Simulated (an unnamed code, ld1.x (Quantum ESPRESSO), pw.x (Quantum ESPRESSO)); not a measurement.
# cerium (Ce): does the ultrasoft potential hold in the solid?

| Quantity | Value |
| --- | --- |
| Element | cerium |
| Generator | ld1.x (Quantum ESPRESSO) 7.5 |
| Type | ultrasoft |
| Functional | LDA (PW92) |
| Relativity | scalar-relativistic |
| Frozen core | [Kr] 4d10 |
| Valence charge | 12 |
| Reference configuration | 4f1 5s2 5p6 5d1 6s1.5 6p0 (charge +0.5) |
| Partial waves | 5s (bound): rcut 2.60, rcutus 2.95 bohr; 6s (bound): rcut 2.60, rcutus 2.95 bohr; 5p (bound): rcut 2.65, rcutus 3.25 bohr; 6p (bound, empty): rcut 2.65, rcutus 3.25 bohr; 5d (bound): rcut 2.65, rcutus 3.30 bohr; 5d channel at 3.05 Ry: rcut 2.65, rcutus 3.30 bohr; 4f (bound): rcut 1.25, rcutus 1.65 bohr; 4f channel at 1.05 Ry: rcut 1.25, rcutus 1.65 bohr |
| Local potential | all-electron potential smoothed inside 1.50 bohr (lloc = -2) |
| Core correction | a·sin(br)/r model core inside 1.00 bohr |
| Augmentation charge | PSQ, inside the norm-conserving radii |

Crystal test: diamond Ce in pw.x 7.5, no spin, 8³ k-points, Fermi–Dirac smearing 0.01 Ry, cutoffs 70/640 Ry. The lattice is a test structure that the element need not adopt, and mesh and smearing are coarse. Spin polarisation and strong correlation are left out, which matters for this element.

pw.x input:

```
&control
  calculation='scf', prefix='x', pseudo_dir='./', outdir='./tmp', tstress=.true., disk_io='low'
/
&system
  ibrav=0, nat=2, ntyp=1, ecutwfc=70, ecutrho=640, nbnd=21,
  occupations='smearing', smearing='fd', degauss=0.01
/
&electrons
  conv_thr=1e-09, mixing_beta=0.4, electron_maxstep=70
/
ATOMIC_SPECIES
Ce 1.0 Ce.UPF
CELL_PARAMETERS angstrom
  0.00000000 3.05387843 3.05387843
  3.05387843 0.00000000 3.05387843
  3.05387843 3.05387843 0.00000000
ATOMIC_POSITIONS crystal
Ce 0.0000 0.0000 0.0000
Ce 0.2500 0.2500 0.2500
K_POINTS automatic
8 8 8 0 0 0
```

```bash
pw.x < Ce.scf.in > Ce.scf.out
```

How does the run end?

Failed (cdiaghg: S matrix not positive definite). The atomic test gives a lowest overlap eigenvalue of -0.32 in the p channel. The largest radius (3.30 bohr) exceeds half the bond length (2.50 bohr), so the spheres overlap, which is one possible source of error among others. The ghost test of this file was not conclusive. Its overlap operator is not positive definite. Atomic configuration tests: test run stopped at test 1 of 9 (negative rho). The logarithmic derivative shows an extra or strongly shifted pseudo pole above the reference energy (s near 1.51 Ry). The log shows:

```
Message from routine setup:
     using ibrav=0 with symmetry is DISCOURAGED, use correct ibrav instead
     lattice parameter (alat)  =       8.1614  a.u.
     unit-cell volume          =     384.3986 (a.u.)^3
     number of electrons       =        24.00
     number of Kohn-Sham states=           21
     kinetic-energy cutoff     =      70.0000  Ry
     charge density cutoff     =     640.0000  Ry
     scf convergence threshold =      1.0E-09
     Exchange-correlation= PW
     number of k points=    29  Fermi-Dirac smearing, width (Ry)=  0.0100
     Error in routine cdiaghg (78):
     S matrix not positive definite
```
